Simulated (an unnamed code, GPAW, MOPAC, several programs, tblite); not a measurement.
**What each method gives for CaI2 (2H monolayer)**

CaI2 (2H monolayer), relaxed with r2SCAN in the unnamed code, was computed with several methods. In-plane lattice: a = 4.360 Å, b = 4.360 Å, γ = 120.0°; thickness between the outer nuclei 3.88 Å. Ca has 6 I at 3.18 Å; I has 3 Ca at 3.18 Å. Spin-unpolarised throughout. Whether this structure exists isn't addressed.

```xyz
3
Lattice="4.3596 0.0000 0.0000 -2.1798 3.7755 0.0000 0.0000 0.0000 31.7624" Properties=species:S:1:pos:R:3 pbc="T T F"
Ca    0.0000    2.5170    9.0000
I     2.1798    1.2585   10.9425
I     2.1798    1.2585    7.0575
```
Two periodic directions, a and b.

Gaps and times are for a single point on this cell. Times are rough, from shared hosts (Arm Neoverse V1), and each method has its own mesh and cell size. PM6 (MOPAC), PM7 (MOPAC), GFN1-xTB (tblite), GFN2-xTB (tblite) treat a cluster of cells at its zone centre, which samples few k points: where these miss a band edge, the gap comes out too large for that reason alone. Gaps from k meshes are read at a limited set of points (mesh, symmetry points, PBE's band edges), so each method's own least gap may be somewhat smaller. xTB and the PM methods were fitted mostly to molecules, and can miss a solid's gap by electronvolts. Minimal bases can be far off for gaps. GLLB-SC's gap includes the derivative discontinuity. d marks a direct gap, i an indirect one (no mark: not told apart).

```tsv
method	kind	gap (eV)	atoms computed	processor time
GFN1-xTB (tblite)	tight binding	4.04	27	-
PM7 (MOPAC)	semi-empirical	8.18	27	-
GFN2-xTB (tblite)	tight binding	5.43	27	-
PM6 (MOPAC)	semi-empirical	6.91	27	-
light PBE (260 eV and a coarse mesh)	light plane-wave	3.31 i	3	6.7 s
PBE/single zeta (GPAW)	small basis	3.42 i	3	-
PBE	semilocal	3.30 i	3	37 s
r2SCAN	semilocal	3.71 i	3	83 s
GLLB-SC (GPAW)	model potential	5.86	3	-
```

Against r2SCAN (3.71 eV) and with closed or daggered gaps left aside, the nearest gap at the points sampled is that of PBE/single zeta (GPAW) (-0.29 eV) and the farthest that of PM7 (MOPAC) (+4.47 eV). r2SCAN is only a yardstick of convenience: semilocal gaps usually lie below measured ones, which GLLB-SC and hybrids aim to mend.

No spin-orbit coupling is included; it can move band edges with weight on the heavy atoms by tenths of an eV.
